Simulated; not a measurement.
The cell of CdO is invented: 5-connected net, two elements alternating (I4/mcm, No. 140). Its size is a rough estimate.

```cif
data_structure
_symmetry_space_group_name_H-M 'I4/mcm'
_symmetry_Int_Tables_number 140
_cell_length_a 6.9531
_cell_length_b 6.9531
_cell_length_c 4.0743
_cell_angle_alpha 90.000
_cell_angle_beta 90.000
_cell_angle_gamma 90.000
_cell_volume 196.98
loop_
_atom_site_label
_atom_site_type_symbol
_atom_site_symmetry_multiplicity
_atom_site_Wyckoff_symbol
_atom_site_fract_x
_atom_site_fract_y
_atom_site_fract_z
_atom_site_occupancy
Cd1 Cd 8 h 0.85352 0.35352 0.00000 1
O1 O 8 h 0.14648 0.35352 0.00000 1
```

Computed with DFT PBE, scalar-relativistic, plane waves, PAW. Cutoff 420 eV, Gaussian smearing, Γ-centred meshes. Cell and atoms relax first on a coarse mesh and then on a finer one. In between, the cell is made exact in the group found at 0.06 Å. In metals the finer mesh still leaves noise of several meV/atom or more. The steps can't lower the symmetry of their start. No spin polarisation in the relaxation; trial moments died out in a coarse test.

A guess keeps its type if space group and coordination stay and the shape of the cell changes little (axis ratios within about 15 %, angles within 6°); the volume may change.

Q: Will the relaxed cell still be of the starting type?

A: It keeps its type. The symmetry stays I4/mcm (No. 140). The volume per atom grows by 44.6 %, from 12.3 to 17.8 Å³. The shortest distance goes from 2.04 Å (Cd–O) to 2.21 Å (Cd–O). The ratio c/a of the conventional cell changes by a factor of 1.06. Counting neighbours within 15 % of an atom's shortest distance, the start has Cd 5, O 5 and the end Cd 5, O 5.

The zero of energy is the elements' standard structures at the same level (O₂ as a molecule); no fitted shifts are applied.

Q: At what energy does it end?

A: −0.96 eV/atom. A negative formation energy is needed for stability but isn't enough: competing phases decide.

The last run used a 10×10×10 mesh for its 8-atom cell and Gaussian smearing of 0.10 eV. Symmetry constrained the relaxation, so the result can be a saddle point.

Wall time of the runs with 8 atoms in the input, where recorded: PBE single point (3 runs), 7.7 to 36 s each; PBE cell relaxation (2 runs), 1.7 to 4.8 min each. They ran on one thread of Arm Neoverse V2. Launch command: `dft run input.yaml --threads 1 --pin off --max-ram 2560MiB --backend cpu --events-out ev --progress --plain --runs-dir out`. The times give a sense of scale, and aren't a controlled comparison. The hosts were shared, so the times are rough. The program was a development build.
